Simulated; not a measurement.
A crystal relaxed with r2SCAN has space group Imm2 (No. 44) and a = 3.580 Å, b = 8.857 Å, c = 6.318 Å.

| atom | site | x | y | z |
| --- | --- | --- | --- | --- |
| Al | 2a | 0.0000 | 0.0000 | 0.6598 |
| Sc | 4d | 0.0000 | 0.2545 | 0.3342 |
| Xx | 4d | 0.0000 | 0.7506 | 0.6654 |
| Xx | 2a | 0.0000 | 0.0000 | 0.3533 |
| Sc | 2b | 0.5000 | 0.0000 | 0.1727 |
| Xx | 2b | 0.5000 | 0.0000 | 0.8149 |

r2SCAN gives an indirect gap of 1.27 eV, from Γ to k = (0.331, -1/3, 0.003); the least direct gap is 2.31 eV at k = (0.331, -1/3, 0.003). The HSE06 gap is indirect, 2.01 eV (Γ to k = (0.331, -1/3, 0.003)), below the direct gap of 3.13 eV at Γ. The PBE gap is indirect, 0.89 eV (Γ to X–F₀ (0.80 of the way from X)), below the direct gap of 1.90 eV at X–F₀ (0.80 of the way from X). Meshes: r2SCAN 8×8×8, HSE06 4×4×4, PBE 8×8×8.

Q: Which element is Xx?
A. As
B. N
C. Bi
D. Sb

A: B. Xx is N: an ordered 8-atom cell of Sc3AlN4 on the wurtzite lattice (Imm2) (no longer in that coordination). Al is surrounded by 5 N at 1.94–2.21 Å; Sc is surrounded by 5 N at 2.08–2.26 Å; N is surrounded by 4 Sc at 2.08–2.22 Å and 1 Al at 2.21 Å; N is surrounded by 1 Al at 1.94 Å and 4 Sc at 2.12–2.26 Å; Sc is surrounded by 5 N at 2.12–2.26 Å; N is surrounded by 2 Al at 2.04 Å and 3 Sc at 2.18–2.26 Å.

No spin polarisation and no zero-point or thermal motion; the cell was built from a prototype and may be hypothetical.

Where an edge lies off the special points, it is a point of the mesh or the k point where a search put PBE's edge or least direct gap, reused for the other functionals, whose own edges may lie a little apart; PBE's own value is read along its path and can be a few hundredths of an eV high.

Coordinates of k points refer to the reciprocal vectors of the primitive cell of the runs.

The meshes of the hybrids are coarse, so their gaps aren't converged to the digits shown.

Time and hardware: 6 timed runs behind this (inputs of 8 atoms) needed 18 s to 3.4 min of wall time each (median 2.2 min), on 4 threads of Arm Neoverse V1. Of these: PBE band structure, 18 s; r2SCAN single point, 34 s; r2SCAN relaxation, 2 min; HSE06 single point, 2.4 min; PBE relaxation, 3.4 min. Launch command: `dft run input.yaml --threads 4 --pin off --max-ram 6451MiB --backend cpu --events-out ev --progress --plain --runs-dir out`. The times give a sense of scale, and aren't a controlled comparison. The hosts were shared with other jobs. The program was a development build.
